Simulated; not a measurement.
# Zr: from pressures at one cell to lattice constants

```cif
data_structure
_symmetry_space_group_name_H-M 'P 1'
_symmetry_Int_Tables_number 1
_cell_length_a 3.0959
_cell_length_b 3.0959
_cell_length_c 3.0959
_cell_angle_alpha 109.471
_cell_angle_beta 109.471
_cell_angle_gamma 109.471
_cell_volume 22.84
loop_
_atom_site_label
_atom_site_type_symbol
_atom_site_fract_x
_atom_site_fract_y
_atom_site_fract_z
_atom_site_occupancy
Zr1 Zr 0.00000 0.00000 0.00000 1
```

The runs use the primitive cell with vectors (-1.787, 1.787, 1.787), (1.787, -1.787, 1.787), (1.787, 1.787, -1.787) Å, to which the k mesh refers.

The structure comes from a relaxation in the same program, started in the bcc type, and has space group Im-3m. Whether it is a known phase or the ground state wasn't checked.

All-electron LAPW, scalar-relativistic.

Settings: a Γ-centred 16×16×16 k mesh, Fermi–Dirac smearing of 0.05 eV, basis error target 0.25 meV/atom, no spin polarisation.

With PBE, a Birch–Murnaghan fit over five volumes gives V0 = 22.85 Å³/atom, B0 = 87.9 GPa and B0′ = 3.03. At the listed cell (22.84 Å³/atom) the functionals give these pressures:

| functional | P (GPa) |
| --- | --- |
| PBE | 0.03 |
| LDA | -6.80 |
| PBEsol | -3.89 |
| r²SCAN | 0.51 |

Problem. Taking the stiffness at this cell, B = B0 + B0′P = 88.0 GPa, to hold for all functionals, estimate each one's zero-pressure volume for this shape.

Solution. Murnaghan's form from the cell, V0 = V (1 − B0′P/B)^(−1/B0′), gives LDA 21.31, PBEsol 21.91, r²SCAN 22.98 Å³/atom, against 22.85 for PBE; in length, LDA -2.3 %, PBEsol -1.4 %, r²SCAN +0.2 % from PBE. Each functional's own stiffness differs, by 20 to 30 % at times, and the shifts of volume are uncertain by as much.

Problem. A second PBEsol run at V/V(cell) = 1.04 gives -6.86 GPa. Use both PBEsol points to improve its estimate.

Solution. The mean modulus over that step is −ΔP/Δln V = 76 GPa. A Murnaghan curve with the same B0′ through both points has B0 = 92 GPa and V0 = 21.84 Å³/atom, which replaces the first estimate of 21.91.

Problem. A second r²SCAN run at V/V(cell) = 1.04 gives -2.84 GPa. Use both r²SCAN points to improve its estimate.

Solution. The mean modulus over that step is −ΔP/Δln V = 85 GPa. A Murnaghan curve with the same B0′ through both points has B0 = 89 GPa and V0 = 22.97 Å³/atom, which confirms the first estimate of 22.98.

Run times: 10 timed runs behind this took 10 to 15 s of wall time each (median 12 s), on one thread of AMD EPYC 7R43 (Zen 3) or Arm Neoverse V1. Launch command: `dft run input.yaml --threads 1 --pin off --max-ram 2048MiB --backend cpu --events-out ev --progress --plain --runs-dir out`. The hosts were shared, and the program was a development build.
